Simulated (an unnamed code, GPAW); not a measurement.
# Geometry or basis: what sets the conductance of a Pt chain with a Ni atom bridging one bond, part 2 of 4

How well does a Pt chain with a Ni atom bridging one bond conduct once its atoms have relaxed, and how much do cheaper levels lose?

GPAW 26.7.0 and the unnamed code; unnamed-code plane waves; relaxation of the junction with the lead ends held; PAW set soft_1 (the session's first sound run).

So far. Step 2 (Relaxation): The relaxation lowered the energy of the cell by 0.597 eV.

### 3. Plane waves, PBE

Plane waves give the reference curve, free of the bias of atom-centred orbitals.

This step: unnamed-code plane waves; Landauer transmission by layers, zero bias; PAW set soft_1 (unnamed code).

Input file input.yaml:

```yaml
crystal:
  lattice:
    - [9.0, 0.0, 0.0]
    - [0.0, 9.0, 0.0]
    - [0.0, 0.0, 38.6]
  atoms:
    - { symbol: Pt, position: [0.5, 0.5, 0.0310880829] }
    - { symbol: Pt, position: [0.5, 0.5, 0.0932642487] }
    - { symbol: Pt, position: [0.5, 0.5, 0.1554404145] }
    - { symbol: Pt, position: [0.5, 0.5, 0.2176165803] }
    - { symbol: Pt, position: [0.5, 0.5, 0.2797927461] }
    - { symbol: Pt, position: [0.5, 0.5, 0.3419689119] }
    - { symbol: Pt, position: [0.6498456738, 0.5207057884, 0.3925142378] }
    - { symbol: Pt, position: [0.5510976277, 0.5021883635, 0.4499757486] }
    - { symbol: Ni, position: [0.6793555145, 0.5279218141, 0.499956767], spin: 1.0 }
    - { symbol: Pt, position: [0.5511898265, 0.5021406121, 0.5499515417] }
    - { symbol: Pt, position: [0.6488900047, 0.5247403853, 0.6074308947] }
    - { symbol: Pt, position: [0.5, 0.5, 0.6580310881] }
    - { symbol: Pt, position: [0.5, 0.5, 0.7202072539] }
    - { symbol: Pt, position: [0.5, 0.5, 0.7823834197] }
    - { symbol: Pt, position: [0.5, 0.5, 0.8445595855] }
    - { symbol: Pt, position: [0.5, 0.5, 0.9067357513] }
    - { symbol: Pt, position: [0.5, 0.5, 0.9689119171] }
magnetization:
  spin_polarized: true
kpoints:
  mp_grid: { grid: [1, 1, 2] }
hamiltonian:
  xc: pbe
  pseudopotentials: { kind: paw, paw: { folder: soft_1 } }
scf:
  occupations: { method: fermi_dirac, width: 0.1 }
output:
  transmission:
    leads: [[0, 1]]
    e_range: [-2, 2]
    de: 0.025
    kmesh: [1, 1]
    reduced_basis: true
  write_potential: true
  write_density: true
  volumetric_format: npy
```

On the command line:

```console
> dft run input.yaml --threads 4 --pin off --max-ram 8192MiB --backend cpu --events-out ev --progress --plain --runs-dir out
```

Numbers of over 12 decimals in the logs are rounded to 6 here.

Log:

```text
[...]
Crystal: 17 atoms, lattice volume = 3126.600 Å³
Basis set: ecut = 420 eV, 61021 PW (Γ)
Bands: 185, of which v1, the nominal top of the filled ones, is band 153 counted from 1 (152 counted from 0)
Symmetry: 1 space group operations
[...]
k-points: 2
[...]
Starting moments: Σ|m| = 1 μB on 1 of 17 sites
[...]
SCF iter   1: F=—  HF=-206195.946382 eV  |F-HF|=—  |Δ(HF+E_count)|=         —  Δρ=1.48e-2 (↑1.32e-2 ↓1.48e-2)  dr2=2.32e1  dr2_m=1.53e-1  M=0.971 μB ∫|m|=1.099 μB  β_m=0.30  ethr=3.10e-3  ⟨swp⟩=7.8  Hψ=2998  notcnv=0  defer=11
[...]
SCF iter  16: F=-206192.587697 eV  HF=-206192.587697 eV  |F-HF|=1.74e-8  |Δ(HF+E_count)|=   1.81e-8  Δρ=5.16e-7 (↑1.71e-7 ↓5.16e-7)  dr2=1.94e-8  dr2_m=1.33e-9  M=2.658 μB ∫|m|=3.046 μB  ethr=2.38e-11  ⟨swp⟩=17.5  Hψ=2558  notcnv=0
SCF 1 converged in 16 iterations: F = -206192.587697 eV  dr2 = 1.94e-8
[...]
transmission: 96 of 576 steps passed
transmission: 144 of 576 steps passed
[...]
transmission: 576 of 576 steps passed
WARN: The output density's exchange-correlation potential varies sharply where the density is thin. Do not read a vacuum level from v_tot or v_xc, or from such a field of the output density. On a cell that repeats whose density bears no net charge and no dipole along the vacuum's axis use v_es (v_loc + v_h of the components); under efield.dipole_correction with no amplitude use v_es + v_field, which holds any externa [...]
SCF converged after 16 iterations
Magnetization: 2.6580 μB (154.3290 up, 151.6710 down)
Absolute magnetization: 3.0487 μB (∫|ρ↑−ρ↓|, with the PAW one-centre terms)
[...]
Per-site moments (μB) at R_I (Å): [(-0.00589749, 0.990000), (0.010357, 0.990000), (0.00657073, 0.990000), (-0.014099, 0.990000), (-0.016528, 0.990000), (0.057176, 0.981375), (0.234736, 0.981375), (0.410365, 0.932302), (0.998297, 0.932302), (0.410145, 0.932332), (0.234237, 0.981375), (0.056678, 0.981375), (-0.016712, 0.990000), (-0.014014, 0.990000), (0.00670648, 0.990000), (0.010337, 0.990000), (-0.00596051, 0.990000)]
Free energy (F): -206192.587697 eV
[...]
Internal energy: -206191.508360 eV  (E = F + TS)
E sigma→0 (E₀):  -206192.048029 eV
Entropy (-TS):   -1.079337 eV (-63.490 meV/atom)
Fermi energy:    -3.628358 eV
[...]
--- Band table (eV) ---
  k-point 0 ↑: bands = [... 149 lower, -3.9648, -3.9448, -3.8708, -3.7757, -3.7419, -3.5555, -3.5217, -3.5135, ... 28 higher]
  k-point 1 ↑: bands = [... 149 lower, -3.9890, -3.8656, -3.8531, -3.8398, -3.6273, -3.6192, -3.5644, -3.5177, ... 28 higher]
  k-point 0 ↓: bands = [... 149 lower, -3.8264, -3.6864, -3.6302, -3.5487, -3.5172, -3.5098, -3.4267, -3.3570, ... 28 higher]
  k-point 1 ↓: bands = [... 149 lower, -3.7629, -3.7250, -3.6801, -3.5510, -3.5142, -3.4642, -3.4267, -3.4020, ... 28 higher]
--- Transmission ---
  basis      : 717 plane waves across, 48 finite elements along
  points     : 1, standing for a mesh of 1 x 1
  filling    : by the input's occupations and mesh, since the crystals that have channels conduct as metals do. If one of these is a semiconductor, that mesh has misplaced its level
  energies   : 161 from -2.000000 to 2.000000 eV about the Fermi level, 0.025000 eV apart; the leads are filled to 0.000000 eV, and channels, transmission and decay are at 0.000000 eV
  crystal 0  : Pt1, at the sites [0, 1], period 2.4000 Å, over 28.80 Å; its Hamiltonian steps by up to 33.1 meV: too much for a lead, lay more layers or, if its atoms are ordered, name the step of that order
    offset         : up to 0.0000 Å between an atom of the period and one for which it stands
    filled         : 4.0 meV over the level at which it is neutral
    channels       : 4.000000e0 up, 4.000000e0 down
    conductance    : 3.8262e14 S/m² at 300 K; may be off by some 0.0 % by where its bands' edges are placed, 0.0 % from the distance to neutral
  junction   : crystal 0 to crystal 0, 0.70 to 36.90 Å
    transmission   : 9.942621e-1 up, 1.897255e0 down
    error estimate : 1.806465e-4 up, 2.416392e-4 down from the reduction of the transverse basis, at the most 5.516161e-3 at -1.425000 eV
    conductance    : 1.3871e14 S/m² at 300 K (1.3870e14 on every other energy)
    error estimate : 0.0 % from the energy spacing and 0.0 % from band edges of the leads and from resonances (wavevectors taken as independent; lower de), 0.0 % from the reduction of the transverse basis, 4.1 % from the steps of its leads' Hamiltonians or their offsets (lay more layers), 0.1 % from the distance to neutral
    resistance     : 4.2141e-3 Ω µm² beyond half of each lead's own
```

Wall time 4.8 min (4 threads of Arm Neoverse V1, shared host); peak memory 6.2 GiB; 15 min of CPU time.

In the SCF lines HF is the Harris–Foulkes energy and dr2 the Hartree energy of the density residual, in eV; the loop may stop once dr2 is under the threshold and the program's other checks hold. Hψ counts applications of the Hamiltonian.

Numbers from this step:

```
free energy                                      : -206192.5877 eV
lead level                                       : 0 eV from the Fermi level
transmission at the Fermi level, spin up         : 0.9943
transmission at the Fermi level, spin down       : 1.897
lead channels, spin up                           : 4
lead channels, spin down                         : 4
step of the potential along the lead             : 33.1 meV
offset of the lead                               : 0 Å
filling of the lead less its bulk value, in size : 4 meV
conductance                                      : 1.450 G₀
```

Each spin. Transmission, zone mean against energy, zero at the Fermi level:

```
energy (eV)  T, spin up  T, spin down
     -2.000        1.86          1.06
     -1.900        1.94          1.17
     -1.875        1.96          1.20
     -1.800        1.83          1.35
     -1.700        1.80          1.71
     -1.675        1.86          1.79
     -1.600        1.26          2.05
     -1.500       0.923          1.99
     -1.400        1.36          2.36
     -1.300        2.07          2.90
     -1.200        1.74          1.66
     -1.100        2.05          1.32
     -1.000        2.35          1.46
     -0.900        2.52          1.72
     -0.850        2.58          1.88
     -0.800        2.55          2.05
     -0.700        2.27          2.46
     -0.600        1.72          2.25
     -0.500        1.15          2.59
     -0.425       0.929          2.90
     -0.400        1.09          2.66
     -0.325        1.48          2.48
     -0.300        1.39          2.69
     -0.200        1.04          2.17
     -0.100        1.01          1.91
      0.000       0.994          1.90
      0.100       0.994          1.81
      0.200       0.998          1.23
      0.300       0.990          1.20
      0.400       0.964          1.50
      0.500       0.995         0.856
      0.600       0.990         0.875
      0.700       0.922         0.982
      0.800       0.792         0.853
      0.900       0.961         0.911
      1.000       1.000         0.977
      1.100       0.984         1.000
      1.200       0.943         0.976
      1.300       0.899         0.924
      1.400       0.863         0.867
      1.500       0.840         0.818
      1.600       0.834         0.784
      1.700       0.845         0.768
      1.800       0.874         0.769
      1.900       0.917         0.790
      2.000       0.965         0.829
```

Each spin. Table of open channels, zone mean by energy, zero at the Fermi level:

```
energy (eV)  channels, spin up  channels, spin down
     -2.000                  3                    3
     -1.800                  3                    3
     -1.600                  4                    4
     -1.400                  6                    6
     -1.200                  6                    6
     -1.000                  6                    6
     -0.800                  6                    6
     -0.600                  6                    6
     -0.400                  4                    4
     -0.200                  4                    4
      0.000                  4                    4
      0.200                  4                    4
      0.400                  3                    3
      0.600                  3                    3
      0.800                  1                    1
      1.000                  1                    1
      1.200                  1                    1
      1.400                  1                    1
      1.600                  1                    1
      1.800                  1                    1
      2.000                  1                    1
```

At 0.0000 eV from the Fermi level; k in fractions of b1, b2; points that symmetry leaves. k resolved, by row:

```
spin  k1  k2  weight  t_junction_0  channels_crystal_0
  up   0   0       1        0.9943                   4
  dn   0   0       1         1.897                   4
```

Crystal 0, spin up, k parallel (0, 0); distinct values, listed up to 1.5 1/Å. Im kz of the slowest decaying states against energy, zero at the Fermi level:

```
energy (eV)  decay 1 (Å⁻¹)  decay 2 (Å⁻¹)  decay 3 (Å⁻¹)  decay 4 (Å⁻¹)
     -2.000          0.379          0.608          0.609           1.40
     -1.800          0.263          0.496          0.497           1.38
     -1.600          0.336          0.336           1.36           1.36
     -1.400           1.34           1.37           1.48              -
     -1.200           1.32           1.35           1.46              -
     -1.000           1.30           1.33           1.44              -
     -0.800           1.28           1.31           1.42              -
     -0.600           1.26           1.29           1.41              -
     -0.400          0.126          0.126           1.24           1.27
     -0.200          0.357          0.357           1.22           1.22
      0.000          0.475          0.475           1.20           1.23
      0.200          0.558          0.558           1.18           1.18
      0.400          0.146          0.623          0.623           1.16
      0.600          0.245          0.676           1.14           1.14
      0.800         0.0188         0.0251          0.311          0.721
      1.000          0.115          0.116          0.362          0.759
      1.200          0.155          0.156          0.404          0.793
      1.400          0.183          0.183          0.440          0.822
      1.600          0.202          0.202          0.470          0.848
      1.800          0.215          0.215          0.497          0.872
      2.000          0.223          0.224          0.520          0.893
```

Crystal 0, spin up, k parallel (0, 0). The Re kz of states that move upwards by energy, zero at the Fermi level:

```
energy (eV)  channel 1 (Å⁻¹)  channel 2 (Å⁻¹)  channel 3 (Å⁻¹)  channel 4 (Å⁻¹)  channel 5 (Å⁻¹)  channel 6 (Å⁻¹)
     -2.000           -0.641           -0.640            0.727                -                -                -
     -1.800           -0.601           -0.600            0.747                -                -                -
     -1.600           -0.562           -0.562           0.0802            0.768                -                -
     -1.400           -0.525           -0.524            0.183            0.184            0.289            0.790
     -1.200           -0.487           -0.487            0.402            0.444            0.445            0.814
     -1.000           -0.451           -0.450            0.490            0.622            0.622            0.840
     -0.800           -0.414           -0.413            0.564            0.787            0.787            0.869
     -0.600           -0.377           -0.377            0.627            0.903            0.970            0.970
     -0.400           -0.340           -0.340            0.682            0.945                -                -
     -0.200           -0.303           -0.302            0.729            0.998                -                -
      0.000           -0.263           -0.262            0.768             1.07                -                -
      0.200           -0.221           -0.221            0.800             1.17                -                -
      0.400           -0.175           -0.174            0.828                -                -                -
      0.600           -0.119           -0.118            0.853                -                -                -
      0.800            0.875                -                -                -                -                -
      1.000            0.896                -                -                -                -                -
      1.200            0.915                -                -                -                -                -
      1.400            0.933                -                -                -                -                -
      1.600            0.951                -                -                -                -                -
      1.800            0.968                -                -                -                -                -
      2.000            0.985                -                -                -                -                -
```

Crystal 0, spin dn, k parallel (0, 0); distinct values, listed up to 1.5 1/Å. The Im kz of the slowest decaying states by energy, zero at the Fermi level:

```
energy (eV)  decay 1 (Å⁻¹)  decay 2 (Å⁻¹)  decay 3 (Å⁻¹)  decay 4 (Å⁻¹)
     -2.000          0.378          0.607          0.608           1.40
     -1.800          0.262          0.494          0.495           1.38
     -1.600          0.333          0.333           1.36           1.36
     -1.400           1.34           1.34           1.37           1.48
     -1.200           1.32           1.32           1.35           1.46
     -1.000           1.30           1.30           1.33           1.44
     -0.800           1.28           1.28           1.31           1.42
     -0.600           1.26           1.26           1.29           1.41
     -0.400          0.134          0.134           1.24           1.24
     -0.200          0.360          0.360           1.22           1.25
      0.000          0.476           1.20           1.23           1.35
      0.200          0.559           1.18           1.21           1.33
      0.400          0.149          0.624          0.624           1.16
      0.600          0.246          0.677          0.677           1.14
      0.800         0.0276         0.0311          0.312          0.722
      1.000          0.116          0.117          0.363          0.760
      1.200          0.157          0.157          0.405          0.794
      1.400          0.184          0.184          0.440          0.823
      1.600          0.203          0.203          0.471          0.849
      1.800          0.216          0.216          0.497          0.873
      2.000          0.224          0.224          0.521          0.894
```

Crystal 0, spin dn, k parallel (0, 0). The Re kz of states that move upwards by energy, zero at the Fermi level:

```
energy (eV)  channel 1 (Å⁻¹)  channel 2 (Å⁻¹)  channel 3 (Å⁻¹)  channel 4 (Å⁻¹)  channel 5 (Å⁻¹)  channel 6 (Å⁻¹)
    -2.0000           -0.640           -0.639            0.727                -                -                -
    -1.7500           -0.590           -0.590            0.752                -                -                -
    -1.5000           -0.543           -0.542            0.213            0.779                -                -
    -1.2500           -0.496           -0.495            0.377            0.396            0.397            0.808
    -1.0000           -0.450           -0.449            0.490            0.625            0.625            0.840
    -0.7500           -0.404           -0.404            0.581            0.832            0.832            0.877
    -0.5000           -0.358           -0.358            0.656            0.924             1.10             1.10
    -0.2500           -0.311           -0.311            0.718            0.985                -                -
     0.0000           -0.262           -0.262            0.768             1.07                -                -
     0.2500           -0.209           -0.209            0.808             1.22                -                -
     0.5000           -0.148           -0.147            0.841                -                -                -
     0.7500          -0.0521          -0.0501            0.870                -                -                -
     1.0000            0.896                -                -                -                -                -
     1.2500            0.920                -                -                -                -                -
     1.5000            0.942                -                -                -                -                -
     1.7500            0.964                -                -                -                -                -
     2.0000            0.985                -                -                -                -                -
```

The electrostatic potential energy of an electron (with the applied field's), less the Fermi level, planar mean oscillates, so the rows of the table below give means over windows of 2.29 Å about each position, cut where the curve ends. Its first 14 maxima inside the range that stand out by 2 % of the span (Å: eV): 2.4: 5.70, 4.9: 5.70, 7.1: 5.68, 9.6: 5.64, 12.0: 5.57, 14.2: 4.90, 16.3: 5.09, 18.4: 4.71, 19.3: 4.40, 20.2: 4.71, 22.3: 5.09, 24.4: 4.91, 26.6: 5.57, 29.0: 5.64. Its first 14 minima: 1.1: 3.80, 3.6: 3.81, 6.0: 3.78, 8.4: 3.75, 10.9: 3.73, 13.3: 3.55, 15.2: 3.40, 17.4: 3.27, 18.9: 4.33, 19.7: 4.33, 21.2: 3.27, 23.4: 3.40, 25.3: 3.55, 27.7: 3.73.

Electrostatic potential energy of an electron (with the applied field's), less the Fermi level, planar mean against z; means over each step:

```
z (Å)  electrostatic potential energy of an electron (with the applied field's), less the Fermi level, planar mean (eV)
 1.15                                                                                                              4.71
 3.44                                                                                                              4.72
 5.72                                                                                                              4.71
 8.02                                                                                                              4.69
10.30                                                                                                              4.67
12.59                                                                                                              4.55
14.88                                                                                                              4.15
17.18                                                                                                              4.13
19.46                                                                                                              4.46
21.75                                                                                                              4.15
24.04                                                                                                              4.06
26.34                                                                                                              4.62
28.62                                                                                                              4.71
30.91                                                                                                              4.73
33.21                                                                                                              4.75
35.50                                                                                                              4.75
37.79                                                                                                              4.50
```

(Continued in part 3 of 4.)

[Logs are printed without paths, hosts, clocks, repeated set-up lines and the standing remarks that a program may print on its own settings, such as how far it seeks lower states.]

[Hosts, paths, dates, database ids (printed as entryN), source tags and the programs' standing remarks are cut or masked in the printed files.]
